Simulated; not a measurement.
Theory: DFT PBE, scalar-relativistic, plane waves, PAW. All cells share a 420 eV cutoff and Γ-centred k meshes spaced at most about 0.3 Å⁻¹ (2π included). No spin polarisation in the final relaxations.

All energies are static (0 K, no zero-point motion).

Two relaxed structures of Al3GaSb4:

A.

```
Al Ga Sb
1.0
    -3.11124    3.11124    6.22252
     3.11124   -3.11124    6.22252
     3.11124    3.11124   -6.22252
Al Ga Sb
3 1 4
Direct
  0.75000 0.25000 0.50000
  0.25000 0.75000 0.50000
  0.00000 0.00000 0.00000
  0.50000 0.50000 0.00000
  0.87479 0.37526 0.00000
  0.62474 0.62474 0.49954
  0.37526 0.87479 0.00000
  0.12521 0.12521 0.50046
```

B.

```
Al Ga Sb
1.0
     6.22477    0.00000    0.00000
     0.00000    6.22477    0.00000
     0.00000    0.00000    6.22477
Al Ga Sb
3 1 4
Direct
  0.50000 0.00000 0.00000
  0.00000 0.00000 0.50000
  0.00000 0.50000 0.00000
  0.50000 0.50000 0.50000
  0.24990 0.75010 0.24990
  0.24990 0.24990 0.75010
  0.75010 0.75010 0.75010
  0.75010 0.24990 0.24990
```

Question: Which placement of the atoms is lower in energy, and by how much?

Answer: They are level within the accuracy (under 1 meV/atom apart). The two share one framework of sites and differ in which element sits where. A has Al and Ga ordered on zinc blende sites, space group I-42m (No. 121), 30.1 Å³/atom and a gap of 0.74 eV on its mesh; B has Al and Ga ordered on zinc blende sites, space group P-43m (No. 215), 30.1 Å³/atom and a gap of 0.40 eV. Counting Sb atoms around Al and Ga (those within 1.25 times the shortest such distance or 1.15 times the sum of covalent radii), A and B both have Al 4, Ga 4. In A, Al on a site of symmetry -4 is surrounded by 4 Sb at 2.69 Å; Ga is surrounded by 4 Sb at 2.69 Å; around Sb lie 1 Ga at 2.69 Å and 3 Al at 2.69–2.70 Å; 1 more site not described. In B, Al is surrounded by 4 Sb at 2.70 Å; Ga has 4 Sb at 2.70 Å; Sb has 3 Al at 2.70 Å and 1 Ga at 2.70 Å. Both come from invented guesses.

These runs have no spin–orbit coupling, which can matter for Sb. Kohn–Sham gaps at this level usually fall short of measured ones. The missing spin–orbit coupling can work the other way here. With atoms moved at random, P-43m came back. Other cells relaxed within their symmetry can be saddle points.

Time and hardware: of two of the runs behind this (PBE cell relaxation; inputs of 8 atoms), the shorter needed 64 s of wall time and the longer 2 min, on one thread of Intel Xeon Platinum 8259CL (Skylake/Cascade Lake). Launch command: `dft run input.yaml --threads 1 --pin off --max-ram 2560MiB --backend cpu --events-out ev --progress --plain --runs-dir out`. The hosts were shared, and the program was a development build.
